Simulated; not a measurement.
# Computed properties of BaClI (Janus 2H monolayer)

All numbers come from a plane-wave code. Non-magnetic throughout. Whether this structure exists isn't addressed.

Structure: a free-standing Janus 2H monolayer of BaClI, at its r2SCAN minimum. The sheet's in-plane cell has a = 4.677 Å, b = 4.677 Å (γ = 120.0°), and its outermost atoms lie 3.73 Å apart along the normal. Ba is surrounded by 3 Cl at 3.12 Å and 3 I at 3.46 Å; Cl is surrounded by 3 Ba at 3.12 Å; I is surrounded by 3 Ba at 3.46 Å.

```
Ba Cl I
1.0
     4.67707    0.00000    0.00000
    -2.33853    4.05046    0.00000
     0.00000    0.00000   32.22040
Ba Cl I
1 1 1
Direct
  0.33333 0.66667 0.28550
  0.66667 0.33333 0.33418
  0.66667 0.33333 0.21831
```
Periodic in the plane only; c spans the vacuum.

Relaxed lattice by functional, symmetry kept:
```json
{"functional": "PBE", "k mesh": "6×6×1", "a (Å)": "4.694", "thickness (Å)": "3.72"}
{"functional": "r2SCAN", "k mesh": "6×6×1", "a (Å)": "4.677", "thickness (Å)": "3.73"}
{"functional": "PBEsol", "k mesh": "6×6×1", "a (Å)": "4.596", "thickness (Å)": "3.68"}
{"functional": "LDA", "k mesh": "6×6×1", "a (Å)": "4.519", "thickness (Å)": "3.66"}
```

Band edges at fixed r2SCAN geometry:

| level | k mesh | gap (eV) | kind | edges | least direct gap (eV) | rough cost |
| --- | --- | --- | --- | --- | --- | --- |
| LDA | 6×6×1 | 3.53 | indirect | Γ → M | 3.68 | 15 core-seconds |
| PBE | 6×6×1 | 3.74 | indirect | Γ → M | 3.93 | 26 core-seconds |
| PBE+SOC | 6×6×1 | 3.44 | indirect | Γ → M | 3.66 | 100 core-seconds |
| r2SCAN | 6×6×1 | 4.06 | indirect | Γ → M | 4.25 | 40 core-seconds |
| r2SCANh | 6×6×1 | 4.65 | indirect | Γ → M | 4.86 | 23 core-minutes |
| HSE06 | 6×6×1 | 4.67 | indirect | Γ → M | 4.89 | 21 core-minutes |
| PBE0 | 6×6×1 | 5.39 | indirect | Γ → M | 5.61 | 21 core-minutes |

PBE: smearing of 0.02 eV; the others have fixed occupations.
Wave cutoffs: 420 eV, 500 eV (r2SCAN, r2SCANh).
Costs come from shared machines and give only the order; PBE's includes the band path. The runs had 4 threads of Arm Neoverse V2, on a shared host.

The HSE06 gap is indirect, 4.67 eV (Γ to M), below the direct gap of 4.89 eV at Γ–M (0.80 of the way from Γ). Spin-orbit coupling changes the PBE gap by -0.295 eV, to 3.44 eV.

r2SCAN covers 34 % of the step from PBE to HSE06. Spin-orbit coupling moves the least or the direct gap by up to 0.29 eV, so it has to be included where a tenth of an eV counts. Among these functionals the gap stays indirect.

Only the levels marked +SOC include spin-orbit coupling.

For some runs the program warns that the potential is rough where the density is thin, which bears on empty states near the vacuum.
